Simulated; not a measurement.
## The 2H-MoS2 monolayer under a gate

How does the 2H-MoS2 monolayer take up charge from its gate?

Program: an electronic-structure code. Level of theory: plane-wave DFT, PBE-D3(BJ), built-in PAW (set soft_1); PAW set soft_1, in the first sound run; inputs show where later runs differ. Results are calculated unless marked as measured.

### Step 1. Starting point

The cell holds 3 atoms: 2 S and 1 Mo. Its edges and angles: a = 3.180 Å, b = 3.180 Å, c = 37.563 Å, α = 90.0°, β = 90.0°, γ = 120.0°. Vacuum lies along c.

As a file:

```cif
data_structure
_symmetry_space_group_name_H-M 'P 1'
_symmetry_Int_Tables_number 1
_cell_length_a 3.1800
_cell_length_b 3.1800
_cell_length_c 37.5626
_cell_angle_alpha 90.000
_cell_angle_beta 90.000
_cell_angle_gamma 120.000
_cell_volume 328.96
loop_
_atom_site_label
_atom_site_type_symbol
_atom_site_fract_x
_atom_site_fract_y
_atom_site_fract_z
_atom_site_occupancy
S1 S 0.33333 0.66667 0.45657 1
Mo2 Mo 0.00000 0.00000 0.50000 1
S3 S 0.33333 0.66667 0.54343 1
```

### Step 2. Relaxation

The starting cell is a guess, so the in-plane lattice and the atoms are relaxed first, with the slab cut off from its images along the normal.

input.yaml reads:

```yaml
crystal:
  lattice:
    - [3.18, 0.0, 0.0]
    - [-1.59, 2.753960784, 0.0]
    - [0.0, 0.0, 37.5625977373]
  atoms:
    - { symbol: S, position: [0.3333333333, 0.6666666667, 0.4565711914] }
    - { symbol: Mo, position: [0.0, 0.0, 0.5] }
    - { symbol: S, position: [0.3333333333, 0.6666666667, 0.5434288086] }
  periodic: [true, true, false]
kpoints:
  mp_grid: { grid: [12, 12, 1] }
hamiltonian:
  xc: pbe
  dispersion: d3bj
  pseudopotentials: { kind: paw, paw: { folder: soft_1 } }
scf:
  occupations: { method: fermi_dirac, width: 0.05 }
  convergence: { dr2_threshold: 1.0e-09 }
relax:
  f_tol: 0.004
  max_steps: 90
  cell: {}
output:
  write_potential: true
  write_density: true
  volumetric_format: npy
```

Started as:

```console
> dft run input.yaml --threads 4 --pin off --max-ram 8192MiB --backend cpu --events-out ev --progress --plain --runs-dir out
```

Numbers of over 12 decimals in the logs are rounded to 6 here.

Log:

```text
Warning: relax.cell: scf.convergence.dr2_threshold = 1e-9 eV is looser than the 1.70554844603e-10 eV advised for a relaxation that steers and ends on the stress (1e-10 eV for each atom of the cell: 3, times the square of relax.cell.stress_2d_tol = 0.05 N/m over 13.3 Å (the atoms' height at the walk's start and 5 Å past either face), 3.770e-2 GPa, over a crystal's default 0.05). What an SCF threshold leaves in a stress goes as its square root, and in the free energy as the threshold itself, and one threshold admits the most on a small cell: [figures from the program's tests cut] Set scf.convergence.dr2_threshold to 1.70554844603e-10 eV or tighter. [rest of the remark cut]
Engine: dft, aarch64-unknown-linux-gnu
Pseudopotentials: kind: paw
Pseudopotential: S, paw, valence charge 6, recommended cutoff 420 eV (normal), soft_1/S.paw
Pseudopotential: Mo, paw, valence charge 14, recommended cutoff 420 eV (normal), soft_1/Mo.paw
Functional definition: PBE
  parameter kappa = 0.804
  parameter beta = 0.066725
  exchange = pbe_x(kappa = kappa, mu = beta*pi^2/3)
  correlation = pbe_c(beta = beta)
Crystal: 3 atoms, lattice volume = 328.958 Å³
Basis set: ecut = 420 eV, 6497 PW (Γ), exchange–correlation on 48×48×512 points (8 copies of the dense FFT grid, shifted against one another)
Bands: 17, of which v1, the nominal top of the filled ones, is band 13 counted from 1 (12 counted from 0)
Symmetry: 12 space group operations
Space group: P-6m2 (ITA 187), of the structure as read, at distance tolerance 6.9e-5 Å
k-points: 19 of 144 (time reversal used)
Non-local potential: S, projectors of the file, l = 0: 2, l = 1: 2, l = 2: 1
Non-local potential: Mo, projectors of the file, l = 0: 3, l = 1: 2, l = 2: 2, l = 3: 1
PAW form: soft (Blöchl's): semilocal exchange-correlation on the pseudo side does not see the compensation charge
PAW one-centre angular grid: S, 110 points (default); XC on 64 Gauss nodes
PAW one-centre angular grid: Mo, 590 points (default); XC on 64 Gauss nodes
Initial density: superposition of atomic densities (neutral atoms: chi_scale 0, normalization atom)
Initial wavefunctions: pseudopotential atomic-orbital guess
Functional: x = pbe(κ = 0.804, μ = 0.219515), c = pbe(β = 0.066725)
SCF iter   1: F=—  HF=-6765.264247 eV  |F-HF|=—  |Δ(HF+E_count)|=         —  Δρ=3.69e-2  dr2=7.39e0  ethr=3.10e-3  ⟨swp⟩=19.2  Hψ=3744  notcnv=0
preconditioner: auto → Resta (q_TF=auto, 1.787 Å⁻¹)  ε∞=2.0  [insulator: Δε(μ)=1.524 eV  Ē_g=8.655 eV  σ=0.050 eV  W_gap=1.00  n_scr=20 (ndim 8)  ℏωp=8.7 eV  f_vac=0.801  D(μ)=0.00/eV (n_scr^D=0)  ε∞_Penn≈2.0  vacuum switching on, ρ_ref=5.4e-3 e/Å³]
SCF iter   2: F=—  HF=-6765.386600 eV  |F-HF|=—  |Δ(HF+E_count)|=   1.22e-1  Δρ=3.78e-2  dr2=1.44e1  ethr=3.10e-3  ⟨swp⟩=5.2  Hψ=1239  notcnv=0
SCF iter   3: F=—  HF=-6763.754306 eV  |F-HF|=—  |Δ(HF+E_count)|=    1.63e0  Δρ=9.35e-3  dr2=2.41e-1  ethr=3.10e-3  ⟨swp⟩=4.8  Hψ=1065  notcnv=0
SCF iter   4: F=—  HF=-6763.709327 eV  |F-HF|=—  |Δ(HF+E_count)|=   4.50e-2  Δρ=3.80e-3  dr2=7.56e-2  ethr=9.26e-4  ⟨swp⟩=4.0  Hψ=936  notcnv=0
SCF iter   5: F=—  HF=-6763.700974 eV  |F-HF|=—  |Δ(HF+E_count)|=   8.35e-3  Δρ=1.17e-3  dr2=7.65e-3  ethr=2.91e-4  ⟨swp⟩=3.6  Hψ=685  notcnv=0
SCF iter   6: F=—  HF=-6763.699769 eV  |F-HF|=—  |Δ(HF+E_count)|=   1.21e-3  Δρ=2.46e-4  dr2=2.61e-4  ethr=2.94e-5  ⟨swp⟩=3.2  Hψ=695  notcnv=0
SCF iter   7: F=—  HF=-6763.699797 eV  |F-HF|=—  |Δ(HF+E_count)|=   2.76e-5  Δρ=8.15e-5  dr2=3.96e-5  ethr=1.00e-6  ⟨swp⟩=2.7  Hψ=635  notcnv=0
SCF iter   8: F=—  HF=-6763.699853 eV  |F-HF|=—  |Δ(HF+E_count)|=   5.64e-5  Δρ=6.53e-6  dr2=1.05e-7  ethr=1.52e-7  ⟨swp⟩=2.8  Hψ=529  notcnv=0
SCF iter   9: F=—  HF=-6763.699854 eV  |F-HF|=—  |Δ(HF+E_count)|=   3.78e-7  Δρ=3.20e-6  dr2=2.97e-8  ethr=4.02e-10  ⟨swp⟩=4.8  Hψ=959  notcnv=0
SCF iter  10: F=—  HF=-6763.699854 eV  |F-HF|=—  |Δ(HF+E_count)|=   7.60e-9  Δρ=1.13e-6  dr2=4.22e-9  ethr=1.14e-10  ⟨swp⟩=3.5  Hψ=744  notcnv=0
SCF iter  11: F=-6763.699854 eV  HF=-6763.699854 eV  |F-HF|=6.28e-11  |Δ(HF+E_count)|=   1.35e-9  Δρ=2.97e-7  dr2=5.61e-10  ethr=3.85e-12  ⟨swp⟩=13.5  Hψ=2782  notcnv=0
SCF 1 converged in 11 iterations: F = -6763.699854 eV  dr2 = 5.61e-10
  greatest PAW one-centre occupation: 0.999 electrons in one spin orbital (limit 2), on the Mo atom at site 1 (counted from 0), in its partial waves of l = 0
relax step   1: F+E_penalty+E_count = -6763.69985359 eV  Δ(F+E_penalty+E_count) = +0.000e0 eV  max|allowed force component| = 1.241e0 eV/Å  Δτ_max = 0.0000 Å  P = -3.669 N/m  Ω = 328.958 Å³  fix = [c, alpha, beta]  reactions: c -0.000 N/m  (11 SCF iters, accepted)
Crystal: 3 atoms, lattice volume = 329.169 Å³
Initial density: handed on by an earlier stage of this run
Initial wavefunctions: those handed on with the density
iter 1 solved again at ethr=2.22e-4 eV; its pass at ethr=3.10e-3 eV (dr2=5.76e-2 eV) is discarded
SCF iter   1: F=—  HF=-6763.769993 eV  |F-HF|=—  |Δ(HF+E_count)|=         —  Δρ=3.90e-3  dr2=6.90e-2  ethr=2.22e-4  ⟨swp⟩=2.5  Hψ=3392  notcnv=0
eigensolver tolerance schedule calibrated: the retry pair's looser diagonalisation under-reported the residual by θ = 0.16 (0.14/decade); ethr = c·dr2/N_el runs at the constant in force after the calibration composes with the one it found (an armed cap, an earlier calibration), c = 4.8e-2
preconditioner: auto → Resta (q_TF=auto, 1.787 Å⁻¹)  ε∞=2.1  [insulator: Δε(μ)=1.328 eV  Ē_g=8.176 eV  σ=0.050 eV  W_gap=1.00  n_scr=20 (ndim 8)  ℏωp=8.7 eV  f_vac=0.813  D(μ)=0.00/eV (n_scr^D=0)  ε∞_Penn≈2.1  vacuum switching on, ρ_ref=4.8e-3 e/Å³]
SCF iter   2: F=—  HF=-6763.768553 eV  |F-HF|=—  |Δ(HF+E_count)|=   1.44e-3  Δρ=2.98e-3  dr2=6.72e-2  ethr=1.28e-4  ⟨swp⟩=4.1  Hψ=821  notcnv=0
SCF iter   3: F=—  HF=-6763.758930 eV  |F-HF|=—  |Δ(HF+E_count)|=   9.62e-3  Δρ=1.36e-3  dr2=5.43e-3  ethr=1.25e-4  ⟨swp⟩=3.9  Hψ=790  notcnv=0
SCF iter   4: F=—  HF=-6763.758113 eV  |F-HF|=—  |Δ(HF+E_count)|=   8.17e-4  Δρ=3.03e-4  dr2=2.60e-4  ethr=1.01e-5  ⟨swp⟩=3.4  Hψ=777  notcnv=0
SCF iter   5: F=—  HF=-6763.758094 eV  |F-HF|=—  |Δ(HF+E_count)|=   1.83e-5  Δρ=6.53e-5  dr2=9.57e-6  ethr=4.82e-7  ⟨swp⟩=3.9  Hψ=721  notcnv=0
SCF iter   6: F=—  HF=-6763.758088 eV  |F-HF|=—  |Δ(HF+E_count)|=   6.60e-6  Δρ=9.78e-6  dr2=5.50e-7  ethr=1.78e-8  ⟨swp⟩=3.5  Hψ=736  notcnv=0
SCF iter   7: F=—  HF=-6763.758083 eV  |F-HF|=—  |Δ(HF+E_count)|=   4.64e-6  Δρ=4.49e-6  dr2=6.50e-8  ethr=1.02e-9  ⟨swp⟩=3.4  Hψ=690  notcnv=0
SCF iter   8: F=—  HF=-6763.758083 eV  |F-HF|=—  |Δ(HF+E_count)|=   5.71e-9  Δρ=6.01e-7  dr2=2.24e-9  ethr=1.21e-10  ⟨swp⟩=3.1  Hψ=672  notcnv=0
SCF iter   9: F=-6763.758083 eV  HF=-6763.758083 eV  |F-HF|=5.22e-10  |Δ(HF+E_count)|=  2.47e-10  Δρ=1.85e-7  dr2=1.23e-10  ethr=1.86e-12  ⟨swp⟩=13.7  Hψ=2869  notcnv=0
SCF 2 converged in 9 iterations: F = -6763.758083 eV  dr2 = 1.23e-10
relax step   2: F+E_penalty+E_count = -6763.75808315 eV  Δ(F+E_penalty+E_count) = -5.823e-2 eV  max|allowed force component| = 8.338e-1 eV/Å  Δτ_max = 0.1147 Å  P = +0.212 N/m  Ω = 329.169 Å³  energy of the carried Pulay correction = -5.674e-6 eV  fix = [c, alpha, beta]  reactions: c +0.000 N/m  (9 SCF iters, accepted)
Crystal: 3 atoms, lattice volume = 324.164 Å³
Basis set: ecut = 420 eV, 6269 PW (Γ), exchange–correlation on 48×48×512 points (8 copies of the dense FFT grid, shifted against one another)
iter 1 solved again at ethr=4.63e-5 eV; its pass at ethr=3.10e-3 eV (dr2=1.20e-2 eV) is discarded
SCF iter   1: F=—  HF=-6763.800938 eV  |F-HF|=—  |Δ(HF+E_count)|=         —  Δρ=1.80e-3  dr2=1.06e-2  ethr=4.63e-5  ⟨swp⟩=3.2  Hψ=3432  notcnv=0
preconditioner: auto → Resta (q_TF=auto, 1.792 Å⁻¹)  ε∞=2.2  [insulator: Δε(μ)=1.793 eV  Ē_g=8.119 eV  σ=0.050 eV  W_gap=1.00  n_scr=20 (ndim 8)  ℏωp=8.8 eV  f_vac=0.808  D(μ)=0.00/eV (n_scr^D=0)  ε∞_Penn≈2.2  vacuum switching on, ρ_ref=4.8e-3 e/Å³]
SCF iter   2: F=—  HF=-6763.800004 eV  |F-HF|=—  |Δ(HF+E_count)|=   9.33e-4  Δρ=1.11e-3  dr2=8.73e-3  ethr=4.06e-5  ⟨swp⟩=2.9  Hψ=665  notcnv=0
SCF iter   3: F=—  HF=-6763.798992 eV  |F-HF|=—  |Δ(HF+E_count)|=   1.01e-3  Δρ=7.03e-4  dr2=2.07e-3  ethr=3.36e-5  ⟨swp⟩=2.9  Hψ=615  notcnv=0
SCF iter   4: F=—  HF=-6763.798735 eV  |F-HF|=—  |Δ(HF+E_count)|=   2.57e-4  Δρ=3.23e-4  dr2=4.18e-4  ethr=7.95e-6  ⟨swp⟩=1.7  Hψ=431  notcnv=0
SCF iter   5: F=—  HF=-6763.798695 eV  |F-HF|=—  |Δ(HF+E_count)|=   4.09e-5  Δρ=5.28e-5  dr2=6.41e-6  ethr=1.61e-6  ⟨swp⟩=3.4  Hψ=605  notcnv=0
SCF iter   6: F=—  HF=-6763.798685 eV  |F-HF|=—  |Δ(HF+E_count)|=   9.38e-6  Δρ=2.79e-5  dr2=5.52e-6  ethr=2.47e-8  ⟨swp⟩=3.4  Hψ=736  notcnv=0
SCF iter   7: F=—  HF=-6763.798685 eV  |F-HF|=—  |Δ(HF+E_count)|=   1.48e-8  Δρ=1.20e-5  dr2=1.14e-6  ethr=2.12e-8  ⟨swp⟩=1.7  Hψ=419  notcnv=0
SCF iter   8: F=—  HF=-6763.798689 eV  |F-HF|=—  |Δ(HF+E_count)|=   4.09e-6  Δρ=1.39e-6  dr2=5.47e-9  ethr=4.40e-9  ⟨swp⟩=3.3  Hψ=652  notcnv=0
SCF iter   9: F=—  HF=-6763.798689 eV  |F-HF|=—  |Δ(HF+E_count)|=   4.75e-9  Δρ=4.51e-7  dr2=1.05e-9  ethr=3.85e-12  ⟨swp⟩=14.9  Hψ=3133  notcnv=0
SCF iter  10: F=-6763.798689 eV  HF=-6763.798689 eV  |F-HF|=2.18e-11  |Δ(HF+E_count)|=  3.59e-10  Δρ=1.04e-7  dr2=6.52e-11  ethr=3.85e-12  ⟨swp⟩=10.9  Hψ=2242  notcnv=0
SCF 3 converged in 10 iterations: F = -6763.798689 eV  dr2 = 6.52e-11
relax step   3: F+E_penalty+E_count = -6763.79868922 eV  Δ(F+E_penalty+E_count) = -4.061e-2 eV  max|allowed force component| = 7.468e-2 eV/Å  Δτ_max = 0.0539 Å  P = -0.294 N/m  Ω = 324.164 Å³  energy of the carried Pulay correction = +1.301e-4 eV  fix = [c, alpha, beta]  reactions: c -0.000 N/m  (10 SCF iters, accepted)
[...]
relax step   4: F+E_penalty+E_count = -6763.79906571 eV  Δ(F+E_penalty+E_count) = -3.765e-4 eV  max|allowed force component| = 5.220e-3 eV/Å  Δτ_max = 0.0029 Å  P = -0.025 N/m  Ω = 323.658 Å³  energy of the carried Pulay correction = +1.439e-4 eV  fix = [c, alpha, beta]  reactions: c -0.000 N/m  (6 SCF iters, accepted)
[...]
relax step   5: F+E_penalty+E_count = -6763.79906939 eV  Δ(F+E_penalty+E_count) = -3.675e-6 eV  max|allowed force component| = 5.076e-5 eV/Å  Δτ_max = 0.0002 Å  P = +0.000 N/m  Ω = 323.602 Å³  energy of the carried Pulay correction = +1.455e-4 eV  fix = [c, alpha, beta]  reactions: c +0.000 N/m  (5 SCF iters, accepted)
Initial wavefunctions: pseudopotential atomic-orbital guess (no wavefunctions were taken with the density)
iter 1 solved again at ethr=6.95e-7 eV; its pass at ethr=3.10e-3 eV (dr2=1.81e-4 eV) is discarded
SCF iter   1: F=—  HF=-6763.798927 eV  |F-HF|=—  |Δ(HF+E_count)|=         —  Δρ=9.59e-6  dr2=7.77e-8  ethr=6.95e-7  ⟨swp⟩=5.9  Hψ=5241  notcnv=0
eigensolver tolerance schedule: the retry pair's looser diagonalisation over-reported the residual by 2325.81 of it (diagonalisation noise at 1.09 of the residual, at the tolerance the schedule requests for it); recorded, not acted on — ethr = c·dr2/N_el stays at c = 1.0e-1
SCF iter   2: F=—  HF=-6763.798915 eV  |F-HF|=—  |Δ(HF+E_count)|=   1.21e-5  Δρ=4.49e-6  dr2=3.97e-8  ethr=2.99e-10  ⟨swp⟩=6.1  Hψ=1249  notcnv=0
SCF iter   3: F=—  HF=-6763.798915 eV  |F-HF|=—  |Δ(HF+E_count)|=   4.79e-9  Δρ=2.90e-6  dr2=1.18e-8  ethr=1.53e-10  ⟨swp⟩=2.8  Hψ=490  notcnv=0
SCF iter   4: F=—  HF=-6763.798915 eV  |F-HF|=—  |Δ(HF+E_count)|=   4.93e-9  Δρ=1.56e-6  dr2=9.31e-9  ethr=4.53e-11  ⟨swp⟩=3.6  Hψ=717  notcnv=0
SCF iter   5: F=-6763.798915 eV  HF=-6763.798915 eV  |F-HF|=5.70e-10  |Δ(HF+E_count)|=  4.29e-10  Δρ=4.00e-7  dr2=3.14e-10  ethr=3.85e-12  ⟨swp⟩=15.7  Hψ=3519  notcnv=0
SCF 6 converged in 5 iterations: F = -6763.798915 eV  dr2 = 3.14e-10
relax step   6: F+E_penalty+E_count = -6763.79891518 eV  Δ(F+E_penalty+E_count) = +1.542e-4 eV  max|allowed force component| = 1.442e-4 eV/Å  Δτ_max = 0.0000 Å  P = +0.001 N/m  Ω = 323.602 Å³  fix = [c, alpha, beta]  reactions: c +0.000 N/m  stress off target by 1.27e-3 N/m on what of the cell is left free  SCF on the basis re-selected at this cell (its energy is not comparable with the rows above)  (5 SCF iters)
basis re-selected at this cell: Δ(F+E_penalty+E_count) = +1.542e-4 eV, ΔP = +0.001 N/m vs the last step (what re-selecting the basis moved, of the pressure what is left beyond the Pulay correction that the steps carried, after the strain that the cell walked since its last selection, with what the two solves' SCF thresholds leave and, on support functions, any second-order correction that the steps lacked; it is no m [...]
SCF converged after 5 iterations
Free energy (F): -6763.798915 eV
Harris-Foulkes:  -6763.798915 eV  (|F-HF|=5.70e-10)
Internal energy: -6763.798915 eV  (E = F + TS)
E sigma→0 (E₀):  -6763.798915 eV
Fermi energy:    -5.027373 eV
--- Per-component energies (eV) ---
  E_band       = -575.819834
  E_kinetic    = 634.420121
  E_local      = -58295.206845  (includes V_loc(G=0)·N_el)
  E_nonlocal   = 216.809819
  E_hartree    = 28716.196841
  E_xc         = -354.460763
  E_vxc        = -385.725291  (∫ρ·V_xc dr)
  E_paw        = -4428.602793  (= ΣΔE_a)
  E_vpaw       = -178.511232  (= ΣTr[D̂ρ^β])
  E_aug_tail   = 0.000044  (compensation charges beyond the density's cutoff)
  E_ewald      = 26748.001908
  E_disp       = -0.957246  (pairwise vdW)
  E_smearing   = -0.000000  (= −TS)
  E_closure    = 0.000000  (closes the sum)
  Σ components = -6763.798915   (vs F -6763.798915, Δ=0.00e0)
--- Forces (eV/Å), atoms counted from 1 ---
  atom   1  S      0.00000000     0.00000000    -0.00014416
  atom   2  Mo     0.00000000     0.00000000     0.00000000
  atom   3  S      0.00000000     0.00000000     0.00014416
  max |Σ_I F_I| component: 8.10e-17 eV/Å
--- 2D stress c σ (N/m, compression-positive) ---
        0.001274       0.000000      -0.000000
        0.000000       0.001274       0.000000
       -0.000000       0.000000       0.000000
  P = ½ c Tr σ = 0.0013 N/m
--- Band table (eV; the first three rows and the last of 19) ---
  k-point 0: bands = [... 9 lower, -7.7725, -7.3684, -7.3684, -6.0021, -3.0805, -3.0805, -2.8444, -2.8444]
  k-point 1: bands = [... 9 lower, -8.2245, -7.5372, -7.0812, -6.0453, -3.2194, -3.1412, -2.9637, -2.8978]
  k-point 2: bands = [... 9 lower, -8.0734, -7.9337, -7.0099, -6.2591, -3.6119, -3.2786, -3.2390, -2.4821]
  k-point 18: bands = [... 9 lower, -9.4711, -8.8374, -8.1195, -5.9204, -4.1433, -2.8841, -2.3039, -0.9167]
  the weakly bound empty levels are not read free of the cell's end (no_gap_told)
--- Relaxed structure (5 steps of the walk, 5 accepted, 1 SCFs on fresh bases) ---
  F+E_penalty+E_count = -6763.79891518 eV   max|allowed force component| = 1.442e-4 eV/Å   (the final SCF, on the basis selected at the relaxed cell)
  cell:  # Å, volume = 323.6021 Å³
    - [3.154006, 0, 0]
    - [-1.577003, 2.731449, 0]
    - [0, 0, 37.5625977373]
  atoms:
    - { symbol: S, position: [0.333333, 0.666667, 0.458270] }
    - { symbol: Mo, position: [0, -2.878355989888597e-17, 0.500000] }
    - { symbol: S, position: [0.333333, 0.666667, 0.541730] }
```

It took 19 s on 4 threads of Arm Neoverse V1, shared host; peak memory 0.6 GiB; 72 s of CPU time.

The steps of the relaxation:

```csv
step,energy less that of the first step (eV),largest force component (eV/Å),volume (Å³)
1,0.0000,1.2408,328.96
2,-0.0582,0.8338,329.17
3,-0.0988,0.0747,324.16
4,-0.0992,0.0052,323.66
5,-0.0992,0.0001,323.60
6*,-0.0991,0.0001,323.60
```

Relaxation steps marked * repeat the geometry before them on a plane-wave basis chosen anew for their cell, so energy and pressure can jump there.

Forces are held to the 12 operations that the run works with; a distortion that breaks them can't arise in this run.

| cell as run | before | after | change |
| --- | --- | --- | --- |
| a (Å) | 3.180 | 3.154 | -0.8 % |
| b (Å) | 3.180 | 3.154 | -0.8 % |

The atoms that moved most (Å, along periodic axes as changes of fractional coordinates times the final cell, across vacuum about the mean position):

```
atom     dx     dy      dz  length
  S1  0.000  0.000   0.064   0.064
  S3  0.000  0.000  -0.064   0.064
```

The relaxed structure:

```xyz
3
Lattice="3.1540 0.0000 0.0000 -1.5770 2.7314 0.0000 0.0000 0.0000 37.5626" Properties=species:S:1:pos:R:3
S     0.0000    1.8210   17.2138
Mo    0.0000    0.0000   18.7813
S     0.0000    1.8210   20.3488
```

The lattice constant a goes from 3.180 to 3.154 Å.

[end of part 1 of 4]

[Logs are printed without paths, hosts, clocks, repeated set-up lines and the standing remarks that a program may print on its own settings, such as how far it seeks lower states.]

[Hosts, paths, dates, database ids (printed as entryN), source tags and the programs' standing remarks are cut or masked in the printed files.]

[Maps of the electrostatic potential energy from the program leave out the sawtooth potential of an applied field or a dipole correction, so their vacuum need not be flat; planar profiles and work functions include it.]
